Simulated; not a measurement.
BeF2 in the fluorite structure (r2SCAN geometry), in the program:

```cif
data_structure
_symmetry_space_group_name_H-M 'Fm-3m'
_symmetry_Int_Tables_number 225
_cell_length_a 4.5220
_cell_length_b 4.5220
_cell_length_c 4.5220
_cell_angle_alpha 90.000
_cell_angle_beta 90.000
_cell_angle_gamma 90.000
_cell_volume 92.47
loop_
_atom_site_label
_atom_site_type_symbol
_atom_site_symmetry_multiplicity
_atom_site_Wyckoff_symbol
_atom_site_fract_x
_atom_site_fract_y
_atom_site_fract_z
_atom_site_occupancy
Be1 Be 4 a 0.00000 0.00000 0.00000 1
F1 F 8 c 0.25000 0.75000 0.75000 1
```

G0W0@PBE with 86 empty bands, a screening cutoff of 140 eV and a 6×6×6 mesh (PAW, contour deformation) gives 9.536 eV over the mesh points, from a PBE gap of 6.410 eV; it sums over 94 bands with 89 plane waves in the screening and a wave cutoff of 420 eV. G0W0 here is at a finite number of bands, screening cutoff and k mesh, not at the basis limit. These are computed values for a spin-unpolarised cell that may be hypothetical; none is a measurement.

(1) Estimate the gap with empty bands 159, screening cutoff 210 eV.

(2) Estimate the gap with starting point HSE06.

## Answers

(1) 9.703 eV (+0.167 eV), from a Kohn-Sham gap of 6.410 eV.

(2) 10.483 eV (+0.947 eV), from a Kohn-Sham gap of 8.566 eV.

Run times: 3 timed runs behind this (inputs of 3 atoms) needed 13 to 37 s of wall time each, on 2 threads of Arm Neoverse V1. Launch command: `dft run input.yaml --threads 2 --pin off --max-ram 3686MiB --backend cpu --events-out ev --progress --plain --runs-dir out`. The hosts were shared with other jobs. The program was a development build.
